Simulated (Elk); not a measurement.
Eigenvalues along a path: a virtual crystal with nuclear charges 49.35

```
cell (Å)
  0.0000 2.4009 2.4009
  2.4009 0.0000 2.4009
  2.4009 2.4009 0.0000
atom  nuclear charge  fractional position
  1  49.35  0.0000 0.0000 0.0000
```

The cell is a prototype at a set volume, not relaxed; it needn't be the stable phase.

All numbers are PBE results (scalar-relativistic) from Elk 11.2.3 (with local patches), with a Γ-centred 14×14×14 k mesh, Fermi–Dirac smearing of 0.082 eV, R·Kmax = 7.5, lmax = 8, sphere radii Z=49.35 2.60 bohr, no spin polarisation. Methods: all-electron APW+lo with Dirac cores.

This run: fcc structure.

Fractional nuclear charges stand for the mean of neighbouring elements (virtual-crystal approximation).

Spin–orbit coupling is left out of the bands (the Dirac cores keep it), which matters for the heavy atoms. Elk's basis wasn't converged run by run.

Path points, in fractions of the reciprocal vectors: Γ (0.000, 0.000, 0.000), X (0.500, 0.000, 0.500), U (0.625, 0.250, 0.625), K (0.375, 0.375, 0.750), L (0.500, 0.500, 0.500), W (0.500, 0.250, 0.750). The distance column jumps between branches of the path. Levels in eV from the Fermi level; bands 4 to 12, counted from the lowest band of the run. The gap is zero.

```
# k(1/Å) point b4 b5 b6 b7 b8 b9 b10 b11 b12
0.000 Γ -16.90 -16.90 -16.90 -16.78 -16.78 -9.83 9.20 9.20 9.20
0.187 - -16.91 -16.89 -16.89 -16.79 -16.78 -9.69 8.42 8.42 8.67
0.374 - -16.92 -16.85 -16.85 -16.81 -16.76 -9.27 7.06 7.06 7.45
0.561 - -16.95 -16.85 -16.81 -16.81 -16.74 -8.56 5.76 5.76 5.82
0.748 - -16.99 -16.89 -16.75 -16.75 -16.72 -7.56 3.72 4.69 4.69
0.935 - -17.01 -16.93 -16.70 -16.70 -16.70 -6.28 1.42 3.89 3.89
1.122 - -17.03 -16.96 -16.69 -16.66 -16.66 -4.73 -0.82 3.39 3.39
1.308 X -17.04 -16.96 -16.69 -16.65 -16.65 -3.16 -2.62 3.23 3.23
1.463 - -17.03 -16.95 -16.69 -16.65 -16.65 -3.12 -2.50 2.21 3.33
1.617 - -17.00 -16.92 -16.70 -16.68 -16.66 -3.03 -2.17 0.61 3.66
1.771 U -16.97 -16.87 -16.73 -16.73 -16.68 -3.16 -1.62 -0.60 4.19
2.572 K -16.97 -16.87 -16.73 -16.73 -16.68 -3.16 -1.62 -0.60 4.19
2.746 - -16.94 -16.81 -16.78 -16.77 -16.71 -4.11 -0.77 -0.76 5.01
2.919 - -16.92 -16.84 -16.79 -16.75 -16.73 -5.48 -0.06 0.33 6.03
3.093 - -16.89 -16.88 -16.81 -16.77 -16.72 -6.78 1.08 1.64 7.19
3.266 - -16.90 -16.87 -16.81 -16.81 -16.72 -7.88 2.53 3.15 8.35
3.440 - -16.91 -16.87 -16.85 -16.80 -16.75 -8.74 4.25 4.83 9.18
3.613 - -16.90 -16.87 -16.87 -16.79 -16.77 -9.35 6.16 6.64 9.38
3.787 - -16.90 -16.89 -16.89 -16.79 -16.78 -9.71 8.09 8.38 9.27
3.960 Γ -16.90 -16.90 -16.90 -16.78 -16.78 -9.83 9.20 9.20 9.20
4.149 - -16.90 -16.89 -16.89 -16.78 -16.78 -9.69 7.59 8.95 8.95
4.338 - -16.90 -16.87 -16.87 -16.77 -16.77 -9.26 4.89 8.44 8.44
4.527 - -16.91 -16.87 -16.87 -16.76 -16.76 -8.53 2.23 7.93 7.93
4.716 - -16.91 -16.88 -16.88 -16.72 -16.72 -7.51 -0.20 7.53 7.53
4.905 - -16.91 -16.89 -16.89 -16.69 -16.69 -6.24 -2.34 7.28 7.28
5.093 L -16.92 -16.89 -16.89 -16.68 -16.68 -5.19 -3.68 7.20 7.20
5.248 - -16.91 -16.89 -16.88 -16.69 -16.68 -5.11 -3.57 6.26 6.81
5.402 - -16.90 -16.90 -16.85 -16.71 -16.68 -4.85 -3.25 4.56 5.67
5.556 - -16.91 -16.88 -16.80 -16.75 -16.68 -4.43 -2.74 2.82 4.22
5.710 - -16.91 -16.87 -16.79 -16.76 -16.67 -3.84 -2.04 1.25 2.79
5.864 - -16.90 -16.85 -16.83 -16.75 -16.65 -3.16 -1.23 -0.05 1.53
6.019 W -16.90 -16.85 -16.85 -16.75 -16.65 -2.74 -0.68 -0.68 0.82
6.182 - -16.93 -16.90 -16.77 -16.73 -16.64 -2.81 -1.50 0.33 1.08
6.346 - -16.99 -16.93 -16.71 -16.70 -16.64 -2.98 -2.12 1.47 1.78
6.509 - -17.03 -16.95 -16.69 -16.66 -16.64 -3.11 -2.49 2.61 2.68
6.673 X -17.04 -16.96 -16.69 -16.65 -16.65 -3.16 -2.62 3.23 3.23
```

Time and hardware: the Elk run behind this took 12 s of wall time on one thread of Arm Neoverse V2. Launch command: `OMP_NUM_THREADS=1 elk`. The host was shared, so the time is rough.
